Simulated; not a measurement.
Level of theory: DFT PBE, scalar-relativistic, plane waves, PAW. Settings of the last relaxation (3-atom cell): 420 eV, 14×14×14 k points, Gaussian smearing of 0.02 eV, no spin polarisation.

Formation energies are uncorrected and count from the elements' standard states at the same level.

Q: Suggest a trial structure for an orthorhombic narrow-gap semiconductor that holds Zn and 1 more element, with a gap near 0.4 eV, a formation energy near −0.47 eV/atom and a density near 5.0 g/cm³, in a cell of 3 atoms.

A: ZnO2, space group Immm (No. 71). Around Zn lie 4 O at 2.03 Å; O is surrounded by 1 O at 1.48 Å and 2 Zn at 2.03 Å.

Space group Immm (No. 71). a = 3.279 Å, b = 3.881 Å, c = 5.078 Å, α = 90.00°, β = 90.00°, γ = 90.00°
```
atom  site  symmetry       x       y       z
  Zn    2a       mmm  0.0000  0.0000  0.0000
   O    4h       m2m  0.0000  0.1905  0.5000
```

The volume per atom is 10.8 Å³ and the density is 5.0 g/cm³. The formation energy is −0.471 eV/atom. The gap on the 14×14×14 mesh of the 3-atom cell is 0.37 eV.

It was reached by relaxing an invented guess, and it needn't be the stable form of this composition. The answer needn't be unique; the calculation gave this one.

Weakly bound directions are ill-defined at this level, which has no dispersion term. Kohn–Sham gaps at this level usually fall short of measured ones. Small gaps are read on the mesh alone, and bands can cross between its points. A structure relaxed within its symmetry needn't be a true minimum.

Wall times with 3 atoms in the input, where recorded: PBE single point (2 runs), 1.7 to 6.6 s each; PBE cell relaxation (2 runs), 25 to 98 s each. They ran on one thread of Arm Neoverse V1. Launch command: `dft run input.yaml --threads 1 --pin off --max-ram 2048MiB --backend cpu --events-out ev --progress --plain --runs-dir out`. This isn't a like-for-like benchmark. The hosts were shared, and the program was a development build.
